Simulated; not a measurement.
The elements of this relaxed trial crystal are hidden behind letters.

```
lattice vectors (Å)
   0.0000    5.4486    3.8023
   3.6873    0.0000    3.8023
   3.6873    5.4486    0.0000
fractional positions
X 0.4566 0.4566 0.0434
X 0.9566 0.9566 0.5434
X 0.2144 0.2144 0.7856
Z 0.8688 0.8688 0.1312
Q 0.4534 0.9636 0.0364
Q 0.9636 0.4534 0.5466
Q 0.7113 0.1777 0.2887
Q 0.1777 0.7113 0.8223
```

Computed with an electronic-structure code, DFT PBE, scalar-relativistic, plane waves, PAW. The final run on the 8-atom cell used 420 eV, a Γ-centred 6×6×6 mesh, 0.10 eV smearing and no spin polarisation.

```
Space group                              : Fmm2 (No. 42)
Conventional cell                        : a = 7.375 Å, b = 10.897 Å, c = 7.605 Å
Volume per atom                          : 19.10 Å³
Density                                  : 2.93 g/cm³
Energy over the elements                 : −0.85 eV/atom
Gap on the 6×6×6 mesh of the 8-atom cell : 0 eV (a metal)
```

Energies are uncorrected and count from the elements' standard states at the same level.

Task: X is a d-block element of period 4, Z is a p-block element of period 2 and Q is a p-block element of period 3. Which elements are they?

Result: X = Sc, Z = B, Q = P, so the formula is Sc3BP4. Density times volume gives a mean mass of 2.93 × 19.10/1.6605 = 33.7 u per atom, and this set has 33.7 u. Sc on a site of symmetry 2 has 6 P at 2.64–2.73 Å; B is surrounded by 2 P at 1.81 Å, 1 Sc at 2.63 Å and 2 P at 3.04 Å; P on its first site is surrounded by 5 Sc at 2.64–2.67 Å and 1 B at 3.04 Å; 2 more sites not described. Other sets within the hints have nearly the same mass, so mass alone doesn't settle it; this one was computed.

Symmetry constrained the relaxation, so the result can be a saddle point. Another cell of the same search, in R3m, lies 144 meV/atom lower, so this cell isn't the stable form at this level.

Wall times with 8 atoms in the input, where recorded: PBE single point, 30 s; PBE cell relaxation (3 runs), 44 s to 1.7 min each. They ran on one thread of AMD EPYC 7B13 (Zen 3). Launch command: `dft run input.yaml --threads 1 --pin off --max-ram 2560MiB --backend cpu --events-out ev --progress --plain --runs-dir out`. This isn't a like-for-like benchmark. The hosts were shared with other jobs. The program was a development build.
